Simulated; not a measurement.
# Energy ranking of ScB2N3 structures

All numbers below come from DFT PBE, scalar-relativistic, plane waves, PAW. All cells share a 420 eV cutoff and Γ-centred k meshes spaced at most about 0.3 Å⁻¹ (about 0.25 or finer for metals, 2π included). No spin polarisation.

Formation energies are uncorrected and refer to the elements' standard structures at the same level (N₂ as a molecule).

These are static total energies at zero pressure. The comparison covers the computed candidates alone. Kohn–Sham gaps at this level usually fall short of measured ones.

Invented guesses were relaxed alike, and ends that match in structure were merged. ΔE counts from the first row. Coordination counts N atoms around B and Sc (those within 1.25 times the shortest such distance or 1.15 times the sum of covalent radii; the shortest distance is added where it is long for a bond). The ends were matched against large subsets of the Crystallography Open Database and the Materials Project, so a missing match doesn't prove that a structure is unreported.

| # | reached from | type and space group | atoms | Å³/atom | coordination | ΔE (meV/atom) | gap on mesh (eV) | in databases |
| --- | --- | --- | --- | --- | --- | --- | --- | --- |
| 1 | random cell | P-62m (No. 189) | 6 | 9.3 | Sc 6, B 3 | 0 | 1.46 | no match |
| 2 | Ta2MnV3 type (R-3m) | R-3m (No. 166) | 6 | 12.8 | Sc 6, B 3 | 895 | 0.00 | no match |
| 3 | NaNi2O3 type (P-3m1) | P-3m1 (No. 164) | 6 | 7.4 | Sc 6, B 6 | 1497 | 0.00 | no match |
| 4 | Nb3AlC2 type (P6_3/mmc) | MAX phase (312), P6_3/mmc (No. 194) | 12 | 7.3 | Sc 6, B 6 | 1507 | 0.00 | no match |
| 5 | LaMn2Ni3 type (P6/mmm) | P6/mmm (No. 191) | 6 | 7.8 | Sc 12, B 6 | 2242 | 0.00 | no match |
| 6 | random cell | P6/mmm (No. 191) | 6 | 9.4 | Sc 2, B 2 from 2.0 Å | 3247 | 0.00 | no match |

The lowest: Space group P-62m (No. 189), hexagonal, a = 4.561 Å, c = 3.100 Å. Sc is surrounded by 6 N at 2.25 Å, 12 B at 3.06 Å and 2 Sc at 3.10 Å; around B lie 3 N at 1.47 Å; N has 2 B at 1.47 Å and 2 Sc at 2.25 Å. Its energy over the elements is −1.297 eV/atom. It lies below the elements, which doesn't yet make it stable against other compounds or structures. An observed structure of this formula, if there is one, may be missing.

```cif
data_structure
_symmetry_space_group_name_H-M 'P-62m'
_symmetry_Int_Tables_number 189
_cell_length_a 4.5606
_cell_length_b 4.5606
_cell_length_c 3.0997
_cell_angle_alpha 90.000
_cell_angle_beta 90.000
_cell_angle_gamma 120.000
_cell_volume 55.83
loop_
_atom_site_label
_atom_site_type_symbol
_atom_site_symmetry_multiplicity
_atom_site_Wyckoff_symbol
_atom_site_fract_x
_atom_site_fract_y
_atom_site_fract_z
_atom_site_occupancy
Sc1 Sc 1 b 0.00000 0.00000 0.50000 1
B1 B 2 c 0.33333 0.66667 0.00000 1
N1 N 3 f 0.35872 0.00000 0.00000 1
```

The second: Space group R-3m (No. 166), trigonal, a = 4.896 Å, c = 11.110 Å. Sc has 2 B at 2.17 Å and 6 N at 2.33 Å; B is surrounded by 3 N at 1.45 Å and 1 Sc at 2.17 Å; N is surrounded by 2 B at 1.45 Å and 2 Sc at 2.33 Å. The shortest distance is 1.47 Å (B–N) in the first and 1.45 Å (B–N) in the second. Cells relaxed within their symmetry can be saddle points. Some candidate types were left out of the draw beforehand, so a known form may be missing.
